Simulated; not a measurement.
Steps from a short run of molecular dynamics on a 2×2×1 supercell (16 atoms) of BP (wurtzite), relaxed with r2SCAN; forces from PBEsol, 3×3×4 mesh, Fermi-Dirac smearing of 0.039 eV, a Langevin thermostat at fixed volume, set at 450 K. Computed, non-magnetic; the trajectory is short and the cell small, so nothing here is a converged average. The structure comes from a prototype and may be hypothetical.

Cell vectors in Å:
```
 6.3816  0.0000  0.0000
-3.1908  5.5267  0.0000
 0.0000  0.0000  5.2954
```

Problem. At 6 fs the positions in Å are
```
B   -0.056   1.884   0.034
B    1.585   0.900   2.597
P    0.017   1.845   1.989
P    1.592   0.887   4.635
B   -1.621   4.592   0.038
B    0.036   3.656   2.650
P   -1.605   4.591   1.958
P   -0.018   3.695   4.608
B    3.200   1.893   0.034
B    4.769   0.923   2.711
P    3.195   1.836   1.994
P    4.801   0.921   4.625
B    1.546   4.638   0.027
B    3.193   3.676   2.608
P    1.612   4.595   2.019
P    3.172   3.717   4.609
```
What are the forces, and how far does the free energy (smearing included) lie above that of step 0, with the atoms on their sites?

Solution. 19.2 meV an atom; forces in eV/Å:
```
B    1.073  -0.676  -0.636
B    0.288   0.039   0.880
P   -0.724  -0.332   0.086
P   -0.151   1.074   0.105
B    0.197   0.125  -1.124
B   -0.596   0.504  -0.044
P    0.571  -0.222   0.560
P   -0.132   0.029   0.701
B   -0.176  -0.796  -0.841
B    0.535  -0.065  -1.060
P   -0.095  -0.117  -0.070
P   -0.822   0.611   1.067
B    0.551  -0.408  -0.239
B    0.127  -0.019   0.774
P   -0.386   0.495  -0.603
P   -0.259  -0.243   0.445
```

Problem. At 12 fs the positions in Å are
```
B   -0.073   1.928   0.050
B    1.579   0.889   2.579
P    0.035   1.848   2.000
P    1.578   0.871   4.647
B   -1.647   4.567   0.035
B    0.046   3.642   2.631
P   -1.618   4.582   1.935
P   -0.036   3.702   4.589
B    3.206   1.921   0.036
B    4.767   0.924   2.720
P    3.199   1.837   1.996
P    4.800   0.933   4.635
B    1.512   4.652   0.024
B    3.204   3.646   2.580
P    1.624   4.592   2.045
P    3.146   3.749   4.583
```
What are the forces, and how far does the free energy (smearing included) lie above that of step 0, with the atoms on their sites?

Solution. 40.6 meV an atom; forces in eV/Å:
```
B    1.248  -1.373  -0.767
B    0.516   0.006   1.189
P   -1.179  -0.488  -0.182
P    0.016   1.487  -0.063
B    0.308   0.535  -1.418
B   -0.768   0.866   0.272
P    0.891  -0.318   0.810
P   -0.141   0.144   0.793
B   -0.458  -1.004  -0.992
B    0.745  -0.015  -1.013
P   -0.164  -0.605  -0.295
P   -0.941   0.854   1.070
B    0.785  -0.356  -0.039
B   -0.021   0.552   1.230
P   -0.577   0.523  -1.267
P   -0.260  -0.810   0.673
```

Problem. At 15 fs the positions in Å are
```
B   -0.071   1.933   0.048
B    1.583   0.879   2.588
P    0.040   1.847   2.004
P    1.572   0.871   4.656
B   -1.658   4.554   0.016
B    0.040   3.646   2.619
P   -1.617   4.581   1.931
P   -0.045   3.703   4.581
B    3.205   1.924   0.026
B    4.769   0.929   2.710
P    3.197   1.835   1.996
P    4.797   0.936   4.650
B    1.508   4.658   0.023
B    3.209   3.638   2.573
P    1.628   4.593   2.051
P    3.135   3.763   4.571
```
What are the forces, and how far does the free energy (smearing included) lie above that of step 0, with the atoms on their sites?

Solution. 40.9 meV an atom; forces in eV/Å:
```
B    1.221  -1.417  -0.648
B    0.443   0.175   1.111
P   -1.165  -0.483  -0.303
P    0.101   1.423  -0.225
B    0.417   0.800  -1.018
B   -0.650   0.813   0.398
P    0.830  -0.391   0.587
P   -0.020   0.158   0.792
B   -0.551  -0.916  -0.800
B    0.758  -0.065  -0.614
P   -0.156  -0.688  -0.419
P   -0.925   0.915   0.575
B    0.678  -0.421   0.025
B   -0.117   0.730   1.270
P   -0.602   0.497  -1.456
P   -0.261  -1.131   0.725
```

Problem. At 30 fs the positions in Å are
```
B    0.029   1.815   0.014
B    1.618   0.882   2.707
P    0.035   1.845   1.995
P    1.561   0.941   4.674
B   -1.654   4.594  -0.127
B    0.005   3.715   2.578
P   -1.567   4.569   1.913
P   -0.082   3.704   4.554
B    3.142   1.869  -0.013
B    4.796   0.920   2.659
P    3.200   1.792   1.995
P    4.762   0.966   4.729
B    1.531   4.632   0.020
B    3.232   3.660   2.649
P    1.634   4.632   2.059
P    3.079   3.756   4.533
```
What are the forces, and how far does the free energy (smearing included) lie above that of step 0, with the atoms on their sites?

Solution. 41.9 meV an atom; forces in eV/Å:
```
B   -1.193   1.192   0.209
B   -0.287   0.187  -0.869
P   -0.002  -0.125   0.023
P    0.847  -0.767  -1.012
B   -0.358   0.292   1.423
B    0.464  -0.624   0.632
P   -0.754   0.631   0.060
P    1.041  -0.512   0.708
B    0.184   0.586   0.496
B    0.407   0.505   0.779
P   -0.369   0.762  -0.108
P   -0.001  -0.436  -1.515
B   -0.352   0.180   0.002
B   -0.372  -0.102  -1.062
P   -0.124  -0.718  -1.663
P    0.867  -1.051   1.895
```

Problem. At 39 fs the positions in Å are
```
B    0.030   1.798   0.003
B    1.609   0.918   2.715
P    0.027   1.848   1.984
P    1.573   0.992   4.656
B   -1.675   4.678  -0.114
B    0.017   3.723   2.593
P   -1.545   4.574   1.895
P   -0.067   3.670   4.558
B    3.138   1.860  -0.021
B    4.809   0.922   2.696
P    3.199   1.783   1.985
P    4.741   0.979   4.746
B    1.550   4.641   0.022
B    3.199   3.679   2.650
P    1.656   4.668   2.017
P    3.065   3.695   4.545
```
What are the forces, and how far does the free energy (smearing included) lie above that of step 0, with the atoms on their sites?

Solution. 51.1 meV an atom; forces in eV/Å:
```
B   -1.482   1.584   0.541
B   -0.132  -0.317  -1.315
P    0.167   0.129   0.278
P    0.432  -1.473  -1.020
B    0.216  -1.372   0.807
B    0.664  -0.551   0.104
P   -1.280   0.843   0.766
P    0.255   0.716   0.964
B    0.332   0.753   0.987
B    0.100   0.738   0.231
P   -0.332   1.169   0.233
P    0.626  -1.012  -1.961
B   -0.641  -0.182  -0.259
B    0.382  -0.394  -1.263
P   -0.645  -1.233  -0.697
P    1.338   0.602   1.603
```

Problem. At 57 fs the positions in Å are
```
B   -0.085   1.953   0.008
B    1.541   0.859   2.550
P   -0.016   1.873   1.995
P    1.616   0.991   4.581
B   -1.681   4.603  -0.024
B    0.089   3.696   2.604
P   -1.582   4.602   1.927
P   -0.013   3.690   4.619
B    3.212   1.884   0.084
B    4.790   1.025   2.734
P    3.138   1.827   1.999
P    4.746   0.981   4.637
B    1.566   4.663   0.014
B    3.206   3.652   2.521
P    1.664   4.675   1.965
P    3.110   3.637   4.630
```
What are the forces, and how far does the free energy (smearing included) lie above that of step 0, with the atoms on their sites?

Solution. 52.4 meV an atom; forces in eV/Å:
```
B    1.170  -1.767   0.003
B    0.376   1.146   1.322
P    0.118   0.181  -0.623
P   -1.214  -0.939   0.709
B    0.741   0.550  -0.816
B   -0.582   0.567   0.549
P    0.366  -1.079   0.153
P   -0.609   1.680  -0.287
B   -0.785  -0.763  -1.319
B   -0.451  -0.893  -1.350
P    0.492  -0.277  -0.160
P    0.564  -0.229   0.746
B   -0.069  -0.331  -0.483
B   -0.183   0.584   1.896
P   -0.697   0.028   0.384
P    0.763   1.542  -0.723
```

Time and hardware: the PBEsol dynamics run behind this (16 atoms in its input) took 3.2 min of wall time on 4 threads of Arm Neoverse N1. Launch command: `dft run input.yaml --threads 4 --pin off --max-ram 3686MiB --backend cpu --events-out ev --progress --plain --runs-dir out`. The host was shared, and the program was a development build.
